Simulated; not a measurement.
## LaMg: In on a Mg site

Computed with a plane-wave PAW code (scalar-relativistic, PAW set soft_2): PBE, no spin polarisation, 420 eV cutoff, k-mesh 2×2×2.

The relaxed host crystal (no gap at this level of theory):

```cif
data_structure
_symmetry_space_group_name_H-M 'P 1'
_symmetry_Int_Tables_number 1
_cell_length_a 3.9694
_cell_length_b 3.9694
_cell_length_c 3.9694
_cell_angle_alpha 90.000
_cell_angle_beta 90.000
_cell_angle_gamma 90.000
_cell_volume 62.54
loop_
_atom_site_label
_atom_site_type_symbol
_atom_site_fract_x
_atom_site_fract_y
_atom_site_fract_z
_atom_site_occupancy
La1 La 0.00000 0.00000 0.00000 1
Mg1 Mg 0.50000 0.50000 0.50000 1
```

Supercell of 32 atoms, rows of the matrix [[0,2,2],[-2,2,0],[-2,0,2]] times the cell vectors; In on a Mg site at (0.500, 0.500, 0.500) in fractions of the cell above. Atoms are relaxed at the host's cell, from a start shaken by 0.03 Å near the defect.

Problem. How does the lattice relax around the defect?

Solution. Distances from the In atom (Å), by shell of the perfect crystal:

```
shell  perfect crystal    relaxed, charge 0
 8 La             3.44                 3.42
 6 Mg             3.97  4.00 (3.98 to 4.01)
```

```
charge  gap of the cell on the mesh (eV)
     0                              0.00
```

Formation energy of the neutral defect: -0.88 eV, taking atoms from and to the elements' standard states (no corrections for gases), so it belongs to those chemical potentials alone.

A negative value doesn't mean that the atoms enter by themselves: with the elements as reservoirs, compounds of them would form first.

Caveats: small supercell, so energies and levels can be off by tenths of an eV; one random start near the defect, so other minima are possible.

Wall time of the runs, where recorded: PBE cell relaxation (2 atoms), 1.3 s; PBE single point (32 atoms), 9.5 s; PBE relaxation (32 atoms), 71 s. They ran on 8 threads of Arm Neoverse V2. Launch command: `dft run input.yaml --threads 8 --pin off --max-ram 14336MiB --backend cpu --events-out ev --progress --plain --runs-dir out`. Each time covers all that its run computed. The machines were shared, and the program was a development build.
